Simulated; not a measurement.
# Sr2Bi: the cost of one run

Program: an electronic-structure code. Level of theory: DFT PBE, scalar-relativistic, plane waves, PAW. These are calculated values, not measurements.

1 further run of the same task is left out (it didn't finish).

### 1 The structure to begin with

It takes space group I4/mmm (No. 139, tetragonal). The conventional cell has a = 5.180 Å, b = 5.180 Å, c = 8.495 Å, α = 90.00°, β = 90.00°, γ = 90.00°. Sr (site symmetry 4mm) has 1 Sr at 1.58 Å as nearest neighbours. Bi (site symmetry 4/mmm) is surrounded by 10 Sr at 3.46 to 3.75 Å.

Coordinates:

```
CELL_PARAMETERS angstrom
-2.58992 2.58992 4.24773
2.58992 -2.58992 4.24773
2.58992 2.58992 -4.24773
ATOMIC_POSITIONS crystal
Sr 0.59300 0.59300 0.00000
Sr 0.40700 0.40700 0.00000
Bi 0.00000 0.00000 0.00000
```

This is candidate A: anti-CaC2 type (I4/mmm, No. 139).

(A quick probe on a coarse mesh, which set the mesh and smearing, is not shown.)

### 3 Rough relaxation on the coarse mesh (candidate A)

The input, input.yaml:

```yaml
crystal:
  lattice:
    - [-2.5899168112, 2.5899168112, 4.2477298857]
    - [2.5899168112, -2.5899168112, 4.2477298857]
    - [2.5899168112, 2.5899168112, -4.2477298857]
  atoms:
    - { symbol: Sr, position: [0.593, 0.593, 0.0] }
    - { symbol: Sr, position: [0.407, 0.407, 0.0] }
    - { symbol: Bi, position: [0.0, 0.0, 0.0] }
basis:
  ecutwfc: 420
kpoints:
  mp_grid: { grid: [6, 6, 6] }
hamiltonian:
  xc: pbe
scf:
  occupations: { method: gaussian, width: 0.1 }
  lower_state_search: "off"
output:
  forces: true
  stress: true
  eigenvalues: true
relax:
  adjacent_minimum: "off"
  f_tol: 0.04
  max_steps: 70
  cell: { stress_tol: 0.4 }
```

The run is started by

```console
dft run input.yaml --threads 1 --pin off --max-ram 2560MiB --backend cpu --events-out ev --progress --plain --runs-dir out
```

Q: Estimate wall time and peak memory on 1 thread of Intel Xeon 6975P-C (Granite Rapids), shared host.

About 51 s, with a peak of 0.56 GiB.
